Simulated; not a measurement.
## LuSb, relaxed from a wurtzite start to space group P6_3/mmc (read at 0.02 Å)

Level of theory: DFT, PBEsol, scalar-relativistic, no spin polarisation; plane waves to 420 eV with PAW datasets, Γ-centred 8×8×6 mesh, 0.05 eV Gaussian smearing; PAW files: the program's generated set soft_2.

```yaml
crystal:
  lattice:
    - [5.11084, 0.00000, 0.00000]
    - [-2.55542, 4.42612, 0.00000]
    - [0.00000, 0.00000, 5.93593]
  atoms:
    - { symbol: Lu, position: [0.66667, 0.33333, 0.06260] }
    - { symbol: Lu, position: [0.33333, 0.66667, 0.56260] }
    - { symbol: Sb, position: [0.66667, 0.33333, 0.56260] }
    - { symbol: Sb, position: [0.33333, 0.66667, 0.06260] }
```

This is a trial structure: such lanthanide and actinide compounds mostly take the rock-salt structure.

Path: Γ–M–K–Γ–A–L–H–A | L–M | H–K, with Γ = (0.000, 0.000, 0.000), M = (0.500, 0.000, 0.000), K = (0.333, 0.333, 0.000), A = (0.000, 0.000, 0.500), L = (0.500, 0.000, 0.500), H = (0.333, 0.333, 0.500) in reciprocal vectors of the calculation's cell.

Question: Is it a metal or an insulator, and if it has a gap, where are the band edges on this path?

Answer: A metal: bands cross the Fermi level.

Bands as a text map, energy in eV from the Fermi level (dashes), each leg drawn with the same width:
```
  5.57 |    ***        ***       * *        ********       ******  ***     
  5.14 |**** *            ******  *       **        *     ****        *    
  4.71 |***              *  *******      *           *        *        *   
  4.29 |*****              ******  **** *             ****     **       *  
  3.86 |  ******************   * *** *****           ****   *******   *****
  3.43 |  ********  ********  *           *******  **     ********* **    *
  3.00 |*** * *******  *************  ******************  **   *********** 
  2.57 |   ***   **********      ********    ****  *******  ******  *******
  2.14 |   *****************    * **   * ****         **  *********  * ****
  1.71 |*** *              *******      **           *       *  *    **    
  1.29 |**   *           *  ** **         ***********     ******   ** **   
  0.86 |****  *******  **  ****                               ***** *****  
  0.43 | *  ******   **  ** * *                                  **     ***
  0.00 |--*-------*******--*---*-----------------------------------------**
 -0.43 |   *  *********** *                                      **       *
 -0.86 |    **           *      *                              **       ** 
 -1.29 |  ** **         * **     *            *******       *****  *****   
 -1.71 |***    *********   ******      *******       ***  ***    **   * ***
 -2.14 |************** **** *************    *************  **********     
 -2.57 |  ****    ****** ****      *                            *   ***   *
 -3.00 |*****       ****** ******  ***                  **     *       ****
 -3.43 |     *******             **   **               *      * ***    *   
 -3.86 |                                **           **     ****     **    
 -4.29 |                                  ***********     ****     **      
 -4.71 |                                                                   
 -5.14 |                                                                   
 -5.57 |*******************************************************************
 -6.00 |                                                                   
        Γ      M      K      Γ      A      L      H      AL       MH      K
```

Formal charges Lu³⁺, Sb³⁻ balance and leave closed shells on every ion, yet the run finds no gap: the anions' valence bands overlap the cations' empty bands by 0.9 eV on the mesh. A better functional would shrink the overlap, but with one this large it would likely leave a semimetal or metal.

These numbers lack spin–orbit coupling.

Run time: the PBEsol single point behind this (4 atoms in its input) took 42 s on 4 threads (processor not recorded). The program was a development build.
